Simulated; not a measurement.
An input for a plane-wave PAW code:

```yaml
crystal:
  lattice:
    - [2.1107707375, 1.2186540535, 3.9141663933]
    - [-2.1107707375, 1.2186540535, 3.9141663933]
    - [0.0, -2.437308107, 3.9141663933]
  atoms:
    - { symbol: Sb, position: [0.22754, 0.22754, 0.22754] }
    - { symbol: Sb, position: [0.77246, 0.77246, 0.77246] }
basis:
  ecutwfc: 420
  ecutrho_ratio: 4
kpoints:
  mp_grid: { grid: [12, 12, 12] }
hamiltonian:
  xc: pbe
scf:
  occupations: { method: gaussian, width: 0.05 }
output:
  forces: true
  stress: true
  eigenvalues: true
relax:
  f_tol: 0.01
  max_steps: 60
  cell: { stress_tol: 0.04 }
```

The output:

```
Pseudopotentials: kind: paw
Pseudopotential: Sb, paw, valence charge 15, recommended cutoff 420 eV (normal), Sb.paw
Crystal: 2 atoms, lattice volume = 60.410 Å³
Basis set: ecut = 420 eV, 1177 PW (Γ), exchange–correlation on 64×64×64 points (8 copies of the dense FFT grid, shifted against one another)
Bands: 19, of which v1, the nominal top of the filled ones, is band 15 counted from 1 (14 counted from 0)
Symmetry: 12 space group operations
Space group: R-3m (ITA 166), of the structure as read, at distance tolerance 3.9e-5 Å
k-points: 189 of 1728
Initial density: superposition of atomic densities (neutral atoms: chi_scale 0, normalization atom), corrected by the library's trained network
Initial wavefunctions: pseudopotential atomic-orbital guess
Functional: x = pbe(κ = 0.804, μ = 0.21951), c = pbe(β = 0.06672)
```

SCF trace (energy estimate counted from the last row; the run made several SCF loops, for ionic steps, more bands or searches for a lower state, numbered loop.iteration):
```
iteration  ΔE (eV)  density residual (eV)
      1.1    0.121                2.44e-3
      1.2    0.123                2.85e-4
      1.3    0.123                4.99e-5
      1.4    0.123                2.05e-6
      1.5    0.123                2.71e-7
      1.6    0.123                3.98e-9
      2.1    0.117                3.89e-2
      2.2    0.120                1.87e-2
      2.3    0.123                7.11e-4
      2.4    0.122                6.19e-5
      2.5    0.122                4.97e-6
      2.6    0.122                3.54e-7
      2.7    0.122                2.94e-8
        …        …                      …
      6.3    0.000                1.35e-9
      6.4    0.000               4.13e-11
      6.5    0.000               3.41e-12
      6.6    0.000               3.03e-13
```

```
SCF converged after 6 iterations
Free energy (F): -12968.978485 eV
E sigma→0 (E₀):  -12968.978392 eV
Entropy (-TS):   -0.000187 eV (-0.093 meV/atom)
Fermi energy:    9.245106 eV
--- Forces (eV/Å), atoms counted from 1 ---
  atom   1  Sb     0.00000000     0.00000000    -0.00166841
  atom   2  Sb     0.00000000     0.00000000     0.00166841
--- Stress (GPa, compression-positive) ---
       -0.012608       0.000000       0.000000
        0.000000      -0.012608       0.000000
        0.000000       0.000000       0.000796
  P = ⅓ Tr σ = -0.0081 GPa (-0.081 kbar)
--- Relaxed structure (5 steps of the walk, 5 accepted, 1 SCFs on fresh bases) ---
  F+E_penalty+E_count = -12968.97848503 eV   max|allowed force component| = 1.668e-3 eV/Å   (the final SCF, on the basis selected at the relaxed cell)
  cell:  # Å, volume = 63.6995 Å³
    - [2.18834, 1.26344, 3.83985]
    - [-2.18834, 1.26344, 3.83985]
    - [0.00000, -2.52688, 3.83985]
  atoms:
    - { symbol: Sb, position: [0.23277, 0.23277, 0.23277] }
    - { symbol: Sb, position: [0.76723, 0.76723, 0.76723] }
```

In short (PBE): final volume 31.85 Å³/atom, energy lowered by 61.5 meV/atom, pressure 0.0 GPa, gap on the mesh zero (metallic).

Absolute energies hang on the potentials; compare differences alone.

No spin–orbit coupling, a notable omission for heavy elements. The structure is built of weakly bound bilayers, and this functional has no dispersion term, so their spacing and all that hangs on it (volume, the soft elastic constants, low modes, dielectric constants) are poorly given.

Wall time of the runs with 2 atoms in the input: PBE single point, 37 s; PBE cell relaxation, 56 s. They ran on 2 threads (processor not recorded). The times give a sense of scale, and aren't a controlled comparison. The program was a development build.
